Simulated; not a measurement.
All numbers below come from an electronic-structure code, DFT PBE, scalar-relativistic, plane waves, PAW. Settings: cutoff 420 eV, Γ-centred meshes spaced at most about 0.3 Å⁻¹, and about 0.25 Å⁻¹ or finer for metals (2π included), Gaussian smearing. No spin polarisation.

All energies are static (0 K, no zero-point motion).

Two relaxed structures of TiW₂C₃:

1.

```yaml
crystal:
  lattice:
    - [2.54932, 1.47185, 2.81003]
    - [-2.54932, 1.47185, 2.81003]
    - [0.00000, -2.94371, 2.81003]
  atoms:
    - { symbol: Ti, position: [0.50000, 0.50000, 0.50000] }
    - { symbol: W, position: [0.83208, 0.83208, 0.83208] }
    - { symbol: W, position: [0.16792, 0.16792, 0.16792] }
    - { symbol: C, position: [0.32776, 0.67224, 0.00000] }
    - { symbol: C, position: [0.67224, 0.00000, 0.32776] }
    - { symbol: C, position: [0.00000, 0.32776, 0.67224] }
```

2.

```yaml
crystal:
  lattice:
    - [5.10717, 0.00000, 0.00000]
    - [-2.55358, 4.42294, 0.00000]
    - [0.00000, 0.00000, 2.81538]
  atoms:
    - { symbol: Ti, position: [0.00000, 0.00000, 0.00000] }
    - { symbol: W, position: [0.66667, 0.33333, 0.00000] }
    - { symbol: W, position: [0.33333, 0.66667, 0.00000] }
    - { symbol: C, position: [0.00000, 0.65754, 0.50000] }
    - { symbol: C, position: [0.65754, 0.00000, 0.50000] }
    - { symbol: C, position: [0.34246, 0.34246, 0.50000] }
```

Question: Which arrangement of the elements on these sites is preferred, and by what margin?

Answer: Cell 1 is lower, by 10 meV/atom. The two share one framework of sites and differ in which element sits where. Cell 1 has Ti and W ordered on tungsten carbide sites, space group R32 (No. 155), 10.5 Å³/atom and no gap on its mesh; cell 2 has Ti and W ordered on tungsten carbide sites, space group P-62m (No. 189), 10.6 Å³/atom and no gap. Counting C atoms around Ti and W (those within 1.25 times the shortest such distance or 1.15 times the sum of covalent radii), cell 1 and cell 2 both have Ti 6, W 6. In cell 1, Ti is surrounded by 6 C at 2.22 Å and 8 W at 2.80–2.94 Å; W has 6 C at 2.19–2.21 Å, 4 Ti at 2.80–2.94 Å and 4 W at 2.83–2.94 Å; C has 4 W at 2.19–2.21 Å and 2 Ti at 2.22 Å. In cell 2, Ti is surrounded by 6 C at 2.25 Å, 2 Ti at 2.82 Å and 6 W at 2.95 Å; W has 6 C at 2.19 Å, 5 W at 2.82–2.95 Å and 3 Ti at 2.95 Å; C has 4 W at 2.19 Å and 2 Ti at 2.25 Å. Both come from invented guesses. The lowest form computed isn't among them: it has Ti and W ordered on rock salt sites, space group P-3m1 (No. 164), 10.4 Å³/atom and lies 91 meV/atom below the best shown.

The k mesh leaves some 4 meV/atom of noise in the energy of each metallic cell. These runs have no spin–orbit coupling, which can matter for W. Cells relaxed within their symmetry can be saddle points.
